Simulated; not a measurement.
Structure optimisation: bismuth, A15

Theory: DFT, BLYP, plane waves (420 eV) with PAW, scalar-relativistic. (PAW data from PBE, frozen cores regenerated.)

k-point mesh 4×4×4, Fermi-Dirac smearing 0.1 eV, no spin polarisation. Cell and atoms relax.

Starting structure:

```yaml
crystal:
  lattice:
    - [6.3396140996, 0.0, 0.0]
    - [0.0, 6.3396140996, 0.0]
    - [0.0, 0.0, 6.3396140996]
  atoms:
    - { symbol: Bi, position: [0.0, 0.0, 0.0] }
    - { symbol: Bi, position: [0.5, 0.5, 0.5] }
    - { symbol: Bi, position: [0.25, 0.0, 0.5] }
    - { symbol: Bi, position: [0.75, 0.0, 0.5] }
    - { symbol: Bi, position: [0.5, 0.25, 0.0] }
    - { symbol: Bi, position: [0.5, 0.75, 0.0] }
    - { symbol: Bi, position: [0.0, 0.5, 0.25] }
    - { symbol: Bi, position: [0.0, 0.5, 0.75] }
hamiltonian:
  xc: blyp
  pseudopotentials:
    kind: paw
    paw:
      Bi: "pseudopotentials/Bi.paw"
basis:
  ecutwfc: 420
  fft_grid_basis: typed
kpoints:
  mp_grid: { grid: [4, 4, 4], shift: [0, 0, 0] }
magnetization:
  spin_polarized: false
scf:
  occupations: { method: fermi_dirac, width: 0.1 }
relax:
  max_steps: 60
  f_tol: 0.01
  cell: {}
```

Problem. What cell does the relaxation end in?

Solution. Pm-3n with a = 6.564 Å; 35.35 Å³ per atom against 31.85 at the start (11.0 %).

Problem. How much energy does the relaxation gain?

Solution. 50.4 meV per atom.

Time and hardware: the BLYP relaxation behind this (8 atoms in its input) took 13 s on 4 threads of Arm Neoverse V1, with a peak memory of 0.83 GiB. Launch command: `dft run input.yaml --threads 4 --pin off --max-ram 8192MiB --backend cpu --events-out ev --progress --plain --runs-dir out`. The host was shared, and the program was a development build.
